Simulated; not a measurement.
Here is an unrelaxed guess for CoRu₂.

```cif
data_structure
_symmetry_space_group_name_H-M 'P 1'
_symmetry_Int_Tables_number 1
_cell_length_a 2.5981
_cell_length_b 2.5981
_cell_length_c 6.3641
_cell_angle_alpha 90.000
_cell_angle_beta 90.000
_cell_angle_gamma 120.000
_cell_volume 37.20
loop_
_atom_site_label
_atom_site_type_symbol
_atom_site_fract_x
_atom_site_fract_y
_atom_site_fract_z
_atom_site_occupancy
Co1 Co 0.00000 0.00000 0.50000 1
Ru1 Ru 0.66667 0.33333 0.83333 1
Ru2 Ru 0.33333 0.66667 0.16667 1
```

Method: DFT PBE, scalar-relativistic, plane waves, PAW. Plane waves to 420 eV, a k mesh through Γ of 6×6×4 on the computed 3-atom cell and Gaussian smearing (0.10 eV); collinear spin from starting moments 3.0 0.0 0.0 μB.

Energies over the elements count from the elements' standard structures at the same level, with no fitted energy shifts.

Question: What does a single point on this coarse mesh give?

Answer: The pressure is 15.6 GPa (the mean over three directions, positive in compression), the largest force is 0.51 eV/Å, and the energy is +0.24 eV/atom against the elements. The shortest distance is 2.60 Å.

Question: How much does it gain on relaxing, and where does it end?

Answer: Relaxing gains under 0.1 eV/atom (the start's value is from the coarse mesh, so the gain is rough) in 10 ionic steps and ends at +0.18 eV/atom on the finer mesh. The symmetry stays P-3m1 (No. 164). The volume per atom grows by 4.4 %, from 12.4 to 12.9 Å³. The shortest distance goes from 2.60 Å (Co–Ru, Co–Co and Ru–Ru) to 2.60 Å (Co–Ru). Conventional cell: a = 2.653 Å, c = 6.375 Å. Co is surrounded by 6 Ru at 2.60 Å and 6 Co at 2.65 Å; Ru has 3 Co at 2.60 Å and 9 Ru at 2.65–2.66 Å.

The last run used collinear spin, an 18×18×8 mesh (in the run's order of axes) for its 3-atom cell and Gaussian smearing of 0.10 eV. The magnetic state reached may not be the lowest. The relaxation can't lower the symmetry of the start. A structure relaxed within its symmetry needn't be a true minimum.

Wall time of the runs with 3 atoms in the input, where recorded: PBE single point, 11 s; PBE cell relaxation (2 runs), 38 s to 7 min each. They ran on one thread of AMD EPYC (Zen 3). Launch command: `dft run input.yaml --threads 1 --pin off --max-ram 2560MiB --backend cpu --events-out ev --progress --plain --runs-dir out`. This isn't a like-for-like benchmark. The hosts were shared, and the program was a development build.
